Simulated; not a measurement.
PbF₂ as a 2H monolayer, relaxed with r2SCAN. In-plane lattice: a = 3.698 Å, b = 3.698 Å, γ = 120.0°; thickness between the outer nuclei 2.53 Å. Around Pb lie 6 F at 2.48 Å; around F lie 3 Pb at 2.48 Å and 1 F at 2.53 Å.

```
CELL_PARAMETERS angstrom
3.69832 0.00000 0.00000
-1.84916 3.20284 0.00000
0.00000 0.00000 28.79275
ATOMIC_POSITIONS crystal
Pb 0.33333 0.66667 0.31258
F 0.66667 0.33333 0.35655
F 0.66667 0.33333 0.26861
```
Periodic in the plane only; c spans the vacuum.

The questions ask for values computed with a plane-wave code on this geometry. Values at 0 K without nuclear motion; no magnetic order is allowed, and the phase may be a hypothetical one.

Task: Is there a gap with r2SCAN, and of what kind?

Result: The r2SCAN gap is indirect, 3.88 eV (K to M), below the direct gap of 4.22 eV at M.

Task: Estimate the gap with LDA on 12×12×1.

Result: With LDA the valence top lies at K and the conduction bottom at M, 3.44 eV higher; the smallest vertical gap, at M, is 3.78 eV. The gap differs by -0.44 eV from r2SCAN's.

Task: Estimate the gap with PBE on 12×12×1.

Result: With PBE the valence top lies at K and the conduction bottom at M, 3.54 eV higher; the smallest vertical gap, at M, is 3.88 eV. The gap differs by -0.34 eV from r2SCAN's.

Task: How does the gap change from r2SCAN to HSE06+SOC (6×6×1)?

Result: With HSE06+SOC the valence top lies at K and the conduction bottom at M, 4.35 eV higher; the smallest vertical gap, at K, is 4.68 eV. Spin-orbit coupling itself accounts for -0.28 eV. The gap differs by +0.47 eV from r2SCAN's.

Task: What does r2SCAN0 give for the gap (6×6×1 mesh)?

Result: The r2SCAN0 gap is indirect, 5.60 eV (K to M), below the direct gap of 5.96 eV at M. The gap differs by +1.72 eV from r2SCAN's.

Only the levels marked +SOC include spin-orbit coupling.

The meshes of the hybrids are coarse, so their gaps aren't converged to the digits shown.

Timing: 7 timed runs behind this (inputs of 3 atoms) needed 6.1 to 68 s of wall time each (median 14 s), on 2 threads of AMD EPYC 7R13 (Zen 3), plus one NVIDIA H100 GPU for 4 of the runs. For example: LDA single point, 6.1 s on 2 threads; PBE band structure, 8.5 s on 2 threads; r2SCAN relaxation, 13 s on one NVIDIA H100 GPU, with 2 threads; r2SCAN single point, 14 s on 2 threads; PBE relaxation, 29 s on one NVIDIA H100 GPU, with 2 threads; r2SCAN0 single point, 68 s on one NVIDIA H100 GPU, with 2 threads. The times give a sense of scale, and aren't a controlled comparison. The hosts were shared, and the program was a development build.
